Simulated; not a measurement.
## Relaxing Cs₂SiAs₂

These are results of DFT PBE, scalar-relativistic, plane waves, PAW, not measurements. Cutoff 420 eV, Γ-centred k mesh, Gaussian smearing, no spin polarisation in the final step.

A relaxed cell is given with its space group left out.

```
CELL_PARAMETERS angstrom
4.59467 0.00000 0.00000
-2.29734 3.97910 0.00000
0.00000 0.00000 11.56072
ATOMIC_POSITIONS crystal
Cs 0.33333 0.66667 0.74070
Cs 0.66667 0.33333 0.25930
Si 0.00000 0.00000 0.00000
As 0.33333 0.66667 0.05297
As 0.66667 0.33333 0.94703
```

The zero of energy is the elements' standard structures at the same level; no fitted shifts are applied.

(1) What space group does it have?

(2) How far does it lie from the elements in energy?

(3) Is it a metal?

Results:

(1) P-3m1 (No. 164). Conventional cell: a = 4.595 Å, c = 11.561 Å. Cs is coordinated by 4 As at 3.57–3.61 Å, 3 Si at 4.00 Å and 6 Cs at 4.59 Å; around Si lie 6 As at 2.72 Å; As is coordinated by 3 Si at 2.72 Å and 3 As at 2.92 Å.

(2) 0.00 eV/atom.

(3) Yes, bands cross the Fermi level on the 12×12×4 mesh.

The final run used a 12×12×4 mesh on its 5-atom cell and 0.10 eV smearing. For metals, differences of a few meV/atom aren't resolved. The cell came from a trial start, so Cs₂SiAs₂ may not exist in this structure.

Cost: 3 runs of about 5.3 core-minutes in all, on Arm Neoverse V2 (shared hosts).